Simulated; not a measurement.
Wurtzite ZnSe, relaxed with r2SCAN in a PAW code. Space group P6_3mc (No. 186), hexagonal; conventional cell a = 4.000 Å, c = 6.569 Å, 22.75 Å³ an atom. Zn is surrounded by 4 Se at 2.45–2.46 Å; Se is surrounded by 4 Zn at 2.45–2.46 Å.

The axes x, y and z are those of this cell:
```
CELL_PARAMETERS angstrom
3.99978 0.00000 0.00000
-1.99989 3.46391 0.00000
0.00000 0.00000 6.56950
ATOMIC_POSITIONS crystal
Zn 0.33333 0.66667 0.00047
Zn 0.66667 0.33333 0.50047
Se 0.33333 0.66667 0.37453
Se 0.66667 0.33333 0.87453
```

Unstrained: PBE gives a direct gap of 1.333 eV at Γ. The r2SCAN gap is direct at Γ: 1.920 eV. HSE06 gives a direct gap of 2.461 eV at Γ. Meshes: PBE 12×12×4, r2SCAN 12×12×4, HSE06 6×6×4. Strains are changes of length per length. After each strain the atoms were relaxed again with r2SCAN within the symmetry that the strain leaves, so tilts or polar shifts that break it weren't tested; points keep the names that they have in the unstrained zone. The values are computed, spin-unpolarised, and not measurements.

Question: Apply epitaxial -2.5 % in the xy plane, free normal strain +1.51 %. How far does the gap move, against the unstrained cell?

Answer: PBE: the gap goes from 1.333 to 1.325 eV (-0.008 eV); with r2SCAN the top three valence levels at Γ, grouped 2+1 from the top over 91 meV, become 2+1 over 369 meV. r2SCAN: the gap goes from 1.920 to 1.907 eV (-0.013 eV). HSE06: the gap goes from 2.461 to 2.453 eV (-0.008 eV). The r2SCAN energy rises by 12.4 meV an atom.

Question: For epitaxial -2.0 % in the xy plane, how far does the free direction move, and what happens to the gap?

Answer: The normal strain at zero normal stress is +1.21 %, 0.60 of the in-plane strain with the sign turned. PBE: the gap goes from 1.333 to 1.335 eV (+0.002 eV); with r2SCAN the top three valence levels at Γ, grouped 2+1 from the top over 91 meV, become 2+1 over 306 meV. r2SCAN: the gap goes from 1.920 to 1.919 eV (-0.001 eV). HSE06: the gap goes from 2.461 to 2.464 eV (+0.003 eV).

Question: Apply uniaxial -2.0 % along z, other directions held. How far does the gap move, against the unstrained cell?

Answer: PBE: the gap goes from 1.333 to 1.452 eV (+0.119 eV); with r2SCAN the top three valence levels at Γ, grouped 2+1 from the top over 91 meV, become 1+2 over 17 meV. r2SCAN: the gap goes from 1.920 to 2.047 eV (+0.127 eV). HSE06: the gap goes from 2.461 to 2.591 eV (+0.130 eV). The r2SCAN energy rises by 3.8 meV an atom.

Question: Apply uniaxial -5.0 % along x, other directions held. How far does the gap move, against the unstrained cell?

Answer: PBE: the gap goes from 1.333 to 1.293 eV (-0.040 eV). r2SCAN: the gap goes from 1.920 to 1.880 eV (-0.040 eV). HSE06: the gap goes from 2.461 to 2.425 eV (-0.036 eV). The r2SCAN energy rises by 20.3 meV an atom.

Spin-orbit coupling is left out.

The meshes of the hybrids are coarse, so their gaps aren't converged to the digits shown.

The splittings at Γ are without spin-orbit coupling, which regroups them where it is of like size or larger.

Wall-clock times with 4 atoms in the input: PBE single point (5 runs), 8 to 18 s each; r2SCAN single point (5 runs), 18 to 36 s each; HSE06 single point (5 runs), 3.7 to 4.7 min each. They ran on 2 threads of Intel Xeon Platinum 8259CL (Skylake/Cascade Lake). Launch command: `dft run input.yaml --threads 2 --pin off --max-ram 2211MiB --backend cpu --events-out ev --progress --plain --runs-dir out`. Each time covers all that its run computed. The hosts were shared, and the program was a development build.
